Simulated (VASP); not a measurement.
ZnAg3Sb:

```xyz
5
Lattice="4.7545 0.0000 0.0000 0.0000 4.7545 0.0000 0.0000 0.0000 4.7545" Properties=species:S:1:pos:R:3 pbc="T T T"
Zn    2.3772    2.3772    2.3772
Ag    0.0000    2.3772    2.3772
Ag    2.3772    0.0000    2.3772
Ag    2.3772    2.3772    0.0000
Sb    0.0000    0.0000    0.0000
```

The cell was built by a generator and needn't be a form met in nature.

```yaml
Program: VASP 6.6.1
Task: relaxation of cell and atoms
Functional: PBE
Potentials_or_basis: VASP PAW PBE potentials, release 64 (Zn, Ag, Sb)
Cutoff: 600 eV
k_mesh: 6 × 6 × 6
Occupations: methfessel-paxton, width 0.2 eV
Spin: no spin polarisation
```

At the start: pressure 4.2 GPa; volume 21.50 Å³/atom.

Task: Where does the relaxation end?

Result: Over 3 steps the energy falls by 16.5 meV/atom and the volume is 22.85 Å³/atom (+6.3 %); space group Pm-3m (No. 221, to 0.05 Å).

The path:
```
step  energy change (eV)  largest force (eV/Å)  pressure (GPa)  volume (Å³)
   1              0.0000                0.0000            4.16       107.48
   2             -0.0758                0.0000           -1.02       116.40
   3             -0.0826                0.0000            0.02       114.25
```

Final structure:
```cif
data_structure
_symmetry_space_group_name_H-M 'P 1'
_symmetry_Int_Tables_number 1
_cell_length_a 4.8523
_cell_length_b 4.8523
_cell_length_c 4.8523
_cell_angle_alpha 90.000
_cell_angle_beta 90.000
_cell_angle_gamma 90.000
_cell_volume 114.25
loop_
_atom_site_label
_atom_site_type_symbol
_atom_site_fract_x
_atom_site_fract_y
_atom_site_fract_z
_atom_site_occupancy
Zn1 Zn 0.50000 0.50000 0.50000 1
Ag1 Ag 0.00000 0.50000 0.50000 1
Ag2 Ag 0.50000 0.00000 0.50000 1
Ag3 Ag 0.50000 0.50000 0.00000 1
Sb1 Sb 0.00000 0.00000 0.00000 1
```

The PBE cell relaxation behind this (5 atoms in its input) needed 4.4 min on one MPI rank of AMD EPYC 7R43 (Zen 3). Command: `mpirun -np 1 vasp_std > vasp.out`. The host was shared with other jobs, which can slow a run.
